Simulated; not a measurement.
# Polymorphs of Zr₂Nb₂F₃

Method: DFT PBE, scalar-relativistic, plane waves, PAW. Settings: cutoff 420 eV, Γ-centred meshes spaced at most about 0.3 Å⁻¹, and about 0.25 Å⁻¹ or finer for metals (2π included), Gaussian smearing. No spin polarisation.

Energies over the elements count from the elements' standard structures at the same level (F₂ as a molecule), with no fitted energy shifts.

All energies are static (0 K, no zero-point motion). Only the structures computed here compete, so a lower one can exist. In I4/mmm, R-3m, P-3m1, P3m1 an odd number of electrons in the primitive cell allows no gap without spin; a larger cell or a magnetic state could open one. A magnetic state wasn't ruled out in cells without spin, among them I4/mmm, R-3m, P-3m1, P3m1.

Invented guesses were relaxed alike, and ends that match in structure were merged. ΔE counts from the first row. Coordination counts F atoms around Nb and Zr (those within 1.25 times the shortest such distance or 1.15 times the sum of covalent radii; a plus sign parts nearer from farther groups; the shortest distance is added where it is long for a bond; a slash parts the counts of unlike sites). The ends were matched against large subsets of the Crystallography Open Database and the Materials Project, so a missing match doesn't prove that a structure is unreported.

| # | reached from | type and space group | atoms | Å³/atom | coordination | ΔE (meV/atom) | gap on mesh (eV) | in databases |
| --- | --- | --- | --- | --- | --- | --- | --- | --- |
| 1 | a relaxed cell, shaken at random and relaxed again | I4/mmm (No. 139) | 7 | 15.3 | Zr 1+4, Nb 1 | 0 | 0.00 | no match |
| 2 | K2Sn2O3 type (R-3m) | R-3m (No. 166) | 7 | 14.5 | Zr 6/6 from 2.8 Å, Nb 3 | 356 | 0.00 | no match |
| 3 | Mg2H2O3 type (P-3m1) | P-3m1 (No. 164) | 7 | 15.7 | Zr 3, Nb 1 | 432 | 0.00 | no match |
| 4 | random cell | P3m1 (No. 156) | 7 | 17.4 | Zr 3/6, Nb 3/6+6 from 3.6 Å | 507 | 0.00 | no match |

The lowest: Space group I4/mmm (No. 139), tetragonal, a = 3.340 Å, c = 19.138 Å. Around Zr lie 1 F at 2.16 Å, 4 F at 2.45 Å, 4 Nb at 3.01 Å, 4 Zr at 3.34 Å and 1 Nb at 3.38 Å; Nb has 1 F at 2.51 Å, 4 Nb at 2.81 Å, 4 Zr at 3.01 Å, 4 Nb at 3.34 Å and 1 Zr at 3.38 Å; F on a site of symmetry 4mm has 4 Zr at 2.45 Å, 1 Nb at 2.51 Å and 4 F at 2.81 Å; around F on a site of symmetry 4/mmm lie 2 Zr at 2.16 Å and 8 F at 2.81 Å. Its energy over the elements is −1.70 eV/atom. It lies below the elements, which doesn't yet make it stable against other compounds or structures. An observed structure of this formula, if there is one, may be missing.

Space group I4/mmm (No. 139). a = 3.340 Å, b = 3.340 Å, c = 19.138 Å, α = 90.00°, β = 90.00°, γ = 90.00°
```csv
atom,site,symmetry,x,y,z
Zr,4e,4mm,0.0000,0.0000,0.1131
Nb,4e,4mm,0.5000,0.5000,0.2103
F,4e,4mm,0.5000,0.5000,0.0791
F,2a,4/mmm,0.0000,0.0000,0.0000
```

The second: Space group R-3m (No. 166), trigonal, a = 4.894 Å, c = 14.730 Å. Zr on its first site has 6 F at 2.83 Å and 6 Nb at 2.87 Å; Zr on its second site has 6 F at 2.45 Å, 2 Nb at 2.95 Å and 6 Nb at 3.44 Å; around Nb lie 3 F at 2.42 Å, 4 Zr at 2.87–2.95 Å, 3 Nb at 2.99 Å and 3 Zr at 3.44 Å; around F lie 2 Nb at 2.42 Å, 4 F at 2.45 Å, 2 Zr at 2.45 Å and 2 Zr at 2.83 Å. Counting F atoms around Nb and Zr, the first has Zr 1+4, Nb 1 and the second has Zr 6/6 from 2.8 Å, Nb 3. Cells relaxed within their symmetry can be saddle points.

```
Zr Nb F
1.0
     2.44697    1.41276    4.90987
    -2.44697    1.41276    4.90987
     0.00000   -2.82552    4.90987
Zr Nb F
2 2 3
Direct
  0.00000 0.00000 0.00000
  0.50000 0.50000 0.50000
  0.29979 0.29979 0.29979
  0.70021 0.70021 0.70021
  0.00000 0.00000 0.50000
  0.50000 0.00000 0.00000
  0.00000 0.50000 0.00000
```

Some structure types and database cells were kept out of the candidates from the start, so a known form may be missing.
